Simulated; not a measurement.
This Li2Ca3Ru structure is the end of a relaxation. The cell was found from a structure generator's guess, not taken from experiment.

All numbers below come from DFT PBE, scalar-relativistic, plane waves, PAW. Cutoff 420 eV, Γ-centred mesh, Gaussian smearing, collinear spin.

```
CELL_PARAMETERS angstrom
6.47306 0.00000 0.00000
-3.23653 5.60583 0.00000
0.00000 0.00000 5.94348
ATOMIC_POSITIONS crystal
Li 0.33333 0.66667 0.00000
Li 0.66667 0.33333 0.00000
Ca 0.50000 0.00000 0.50000
Ca 0.00000 0.50000 0.50000
Ca 0.50000 0.50000 0.50000
Ru 0.00000 0.00000 0.50000
```

Formation energies are uncorrected and refer to the elements' standard structures at the same level.

Question: What space group does it have?

Answer: P6/mmm (No. 191). Conventional cell: a = 6.473 Å, c = 5.943 Å. Li has 6 Ca at 3.51 Å and 3 Li at 3.74 Å; around Ca lie 4 Ca at 3.24 Å, 2 Ru at 3.24 Å and 4 Li at 3.51 Å; around Ru lie 6 Ca at 3.24 Å.

Question: What is its formation energy per atom?

Answer: +0.85 eV/atom. It can't be a ground state, since the elements alone are lower.

Question: Is it a metal?

Answer: Yes, bands cross the Fermi level on the 6×6×6 mesh.

Question: Which magnetic moments does it keep?

Answer: 0.22 μB per atom net, the space between the atoms included; by site: Ru 1.4 μB.

The last run used collinear spin, a 6×6×6 mesh for its 6-atom cell and Gaussian smearing of 0.10 eV. Another magnetic order may lie lower. Symmetry constrained the relaxation, so the result can be a saddle point. Another cell of Li2Ca3Ru relaxed alike but without spin, in Cmmm, lies 0.61 eV/atom lower, so this cell isn't the stable form at this level.

Wall time of the runs with 6 atoms in the input, where recorded: PBE single point (2 runs), 5.5 to 21 s each; PBE cell relaxation (3 runs), 76 s to 6 min each. They ran on one thread of Intel Xeon Platinum 8259CL (Skylake/Cascade Lake). Launch command: `dft run input.yaml --threads 1 --pin off --max-ram 2560MiB --backend cpu --events-out ev --progress --plain --runs-dir out`. Each time covers all that its run computed. The hosts were shared with other jobs. The program was a development build.
